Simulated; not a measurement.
The calculation used an electronic-structure code, DFT PBE, scalar-relativistic, plane waves, PAW. All cells share a 420 eV cutoff and Γ-centred k meshes spaced at most about 0.3 Å⁻¹ (about 0.25 or finer for metals, 2π included). No spin polarisation.

Each guess is relaxed in cell and atoms at zero pressure, on a coarse mesh first where it starts far from rest and then on a converged one. The steps can't lower the symmetry of the start, but it can rise. Energies are static (0 K, no zero-point motion).

Two unrelaxed guesses for Ca₃BrCl₃:

A.

```
CELL_PARAMETERS angstrom
6.93790 0.00000 0.00000
-3.46895 6.00840 0.00000
0.00000 0.00000 4.95222
ATOMIC_POSITIONS crystal
Ca 0.33333 0.66667 0.00000
Ca 0.66667 0.33333 0.00000
Ca 0.00000 0.00000 0.50000
Br 0.00000 0.00000 0.00000
Cl 0.50000 0.00000 0.00000
Cl 0.00000 0.50000 0.00000
Cl 0.50000 0.50000 0.00000
```

B.

```
CELL_PARAMETERS angstrom
5.86310 0.00000 0.00000
0.00000 5.86310 0.00000
0.00000 0.00000 5.86310
ATOMIC_POSITIONS crystal
Ca 0.50000 0.50000 0.00000
Ca 0.00000 0.50000 0.50000
Ca 0.50000 0.00000 0.50000
Br 0.50000 0.50000 0.50000
Cl 0.50000 0.00000 0.00000
Cl 0.00000 0.50000 0.00000
Cl 0.00000 0.00000 0.50000
```

Question: Which guess leads to the lower structure, and by how much?

Answer: B ends lower, by 253 meV/atom. A: P6/mmm at 29.5 Å³/atom → P6/mmm at 54.1 Å³/atom; B: Pm-3m at 28.8 Å³/atom → Pm-3m at 26.6 Å³/atom. Counting Br or Cl atoms around Ca (for each partner element, those within 1.25 times its shortest distance or 1.15 times the sum of covalent radii, where it is the nearest in units of that sum or under 1.3; a slash parts the counts of unlike sites), the end of A has Ca 2/3 and the end of B has Ca 6. End of A. Conventional cell: a = 8.950 Å, c = 5.464 Å. Around Ca on a site of symmetry -6m2 lie 3 Cl at 2.58 Å; around Br lie 2 Ca at 2.73 Å; around Cl lie 2 Ca at 2.58 Å; 1 more site not described. End of B. Conventional cell: a = 5.711 Å. Around Ca lie 2 Br at 2.86 Å and 4 Cl at 2.86 Å; around Br lie 6 Ca at 2.86 Å; Cl is surrounded by 4 Ca at 2.86 Å.

Ends held by symmetry can be saddle points. No dispersion correction is applied, so the spacing and binding between layers, chains or molecules are poorly described (P6/mmm), and this can change margins and order among such cells. A magnetic state wasn't ruled out in cells without spin, among them Pm-3m, P6/mmm.
